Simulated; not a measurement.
A simulated pattern of a form of AsSe3. Kinematic powder pattern with Cu Kα radiation (1.5418 Å), neutral-atom form factors and the Lorentz–polarisation factor, no thermal motion; peaks from 8° to 90° over 1 % of the strongest.

```
2θ (°)  d (Å)  I (%)
 10.76  8.223     22
 16.17  5.482     16
 27.11  3.289    4.3
 28.64  3.117    1.8
 30.01  2.978    5.9
 30.84  2.900    100
 32.75  2.735    1.1
 33.82  2.650    4.6
 36.16  2.484    2.2
 37.42  2.403     25
 40.10  2.248     19
 41.52  2.175    7.6
 44.47  2.037    2.6
 46.01  1.973    1.0
 47.96  1.897     38
 49.19  1.852     26
 49.30  1.848    2.8
 50.94  1.793    4.6
 54.22  1.692    1.7
 55.91  1.645    7.2
 55.96  1.643    3.2
 58.11  1.587     16
 62.37  1.489    5.4
 64.25  1.450    4.5
 65.27  1.430    1.9
 67.15  1.394    1.1
 71.14  1.325    8.7
 76.69  1.243     17
 77.21  1.236    1.0
 78.58  1.217     13
 79.35  1.208    5.2
 82.33  1.171    5.0
 84.02  1.152    4.4
 84.95  1.142    1.9
 89.49  1.095    6.6
```

The cell is a computed one, relaxed with DFT PBE, scalar-relativistic, plane waves, PAW, from a structure search; it needn't be the ground state.

Task: Give the space group, the cell and the sites.

Result: Space group R-3m (No. 166), trigonal, a = 3.794 Å, c = 49.337 Å. As has 3 Se at 2.64 Å and 3 Se at 2.82 Å; Se on a site of symmetry 3m has 3 As at 2.64 Å; Se on a second site of symmetry 3m is surrounded by 3 Se at 2.68 Å; Se on a site of symmetry -3m is surrounded by 6 As at 2.82 Å; Se on a second site of symmetry -3m has 6 Se at 2.68 Å.

```cif
data_structure
_symmetry_space_group_name_H-M 'R-3m:H'
_symmetry_Int_Tables_number 166
_cell_length_a 3.7937
_cell_length_b 3.7937
_cell_length_c 49.3368
_cell_angle_alpha 90.000
_cell_angle_beta 90.000
_cell_angle_gamma 120.000
_cell_volume 614.93
loop_
_atom_site_label
_atom_site_type_symbol
_atom_site_symmetry_multiplicity
_atom_site_Wyckoff_symbol
_atom_site_fract_x
_atom_site_fract_y
_atom_site_fract_z
_atom_site_occupancy
As1 As 6 c 0.66667 0.33333 0.70267 1
Se1 Se 6 c 0.00000 0.00000 0.73241 1
Se2 Se 6 c 0.33333 0.66667 0.80191 1
Se3 Se 3 a 0.00000 0.00000 0.00000 1
Se4 Se 3 b 0.66667 0.33333 0.83333 1
```

This is the computed cell; others can give like lines.

Weakly bound directions are ill-defined at this level, which has no dispersion term.

Run time: one of the runs behind this, the PBE cell relaxation (8 atoms in its input), needed 11 min of wall time on one thread of Intel Xeon Platinum 8375C (Ice Lake), with a peak memory of 1.9 GiB. Command: `dft run input.yaml --threads 1 --pin off --max-ram 2560MiB --backend cpu --events-out ev --progress --plain --runs-dir out`. The host was shared, so the time is rough. The program was a development build.
